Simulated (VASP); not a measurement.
# BN: relaxation of the cell

BN, P6_3/mmc (no. 194), 4 atoms in the cell. PBEsol; PAW potentials N_GW, B_GW (PBE set).

What the run is for: choice of potentials; Relaxation passes: 2.

## Input

INCAR.step1:
```
GGA = PS ; ISMEAR = 0
SIGMA = 0.03 ; LWAVE = F
LCHARG = F ; NSW = 60
PREC = Accurate ; LASPH = T
LREAL = F ; ALGO = Normal
EDIFF = 1E-7 ; NELM = 120
GGA_COMPAT = F ; IBRION = 2
ISIF = 3 ; EDIFFG = -0.005
NELMIN = 4 ; ENCUT = 630
EFERMI = MIDGAP
```

INCAR.step3, as INCAR.step1 but for:
```
- NSW = 60
- IBRION = 2
- ISIF = 3
- EDIFFG = -0.005
- NELMIN = 4
+ ISIF = 2
```

KPOINTS:
```
k-points
0
Gamma
  10 10 4
```

POSCAR.step1:
```
BN
1.0
    2.4982400000      0.0000000000      0.0000000000
   -1.2491200000      2.1635393048      0.0000000000
    0.0000000000      0.0000000000      6.6357000000
N B
2 2
Direct
    0.6666666667      0.3333333333      0.2500000000
    0.3333333333      0.6666666667      0.7500000000
    0.6666666667      0.3333333333      0.7500000000
    0.3333333333      0.6666666667      0.2500000000
```

Commands (each step's output is kept before the next begins):
```
cat potpaw_PBE.64/N_GW/POTCAR potpaw_PBE.64/B_GW/POTCAR > POTCAR
cp INCAR.step1 INCAR
cp POSCAR.step1 POSCAR
mpirun -np 1 vasp_std > vasp.out
cp CONTCAR POSCAR
mpirun -np 1 vasp_std > vasp.out
cp CONTCAR POSCAR
cp INCAR.step3 INCAR
mpirun -np 1 vasp_std > vasp.out
```

## Result

- Volume (A^3): 38.038
- Pressure left (GPa): 0.01
- Ionic steps: 9
- SCF steps in all: 98

Ionic steps (each pass sets up its plane waves anew for its first cell):

| Pass | Step | Energy (eV) | Volume (A^3/atom) | Pressure (GPa) | SCF steps |
|---|---|---|---|---|---|
| 1 | 1 | -36.63108 | 8.9666 | 1.95 | 14 |
| 1 | 2 | -36.62813 | 9.1091 | -2.83 | 7 |
| 1 | 3 | -36.63250 | 9.0181 | 0.18 | 7 |
| 1 | 4 | -36.63291 | 9.0375 | 0.17 | 8 |
| 1 | 5 | -36.63400 | 9.0956 | 0.14 | 8 |
| 1 | 6 | -36.63564 | 9.2119 | 0.09 | 9 |
| 1 | 7 | -36.63715 | 9.4443 | 0.04 | 9 |
| 1 | 8 | -36.63724 | 9.5095 | 0.03 | 8 |
| 2 | 9 | -36.63808 | 9.5095 | 0.01 | 14 |

The volume after each pass is 9.5095, 9.5095 A^3/atom.

Limits: The layers (or molecules) are held by dispersion, which PBEsol lacks or has only in part, so their distance isn't the crystal's.

VASP 6.6.1 took 155 s on 1 core (Intel Xeon Platinum 8488C (Sapphire Rapids)), a shared host.
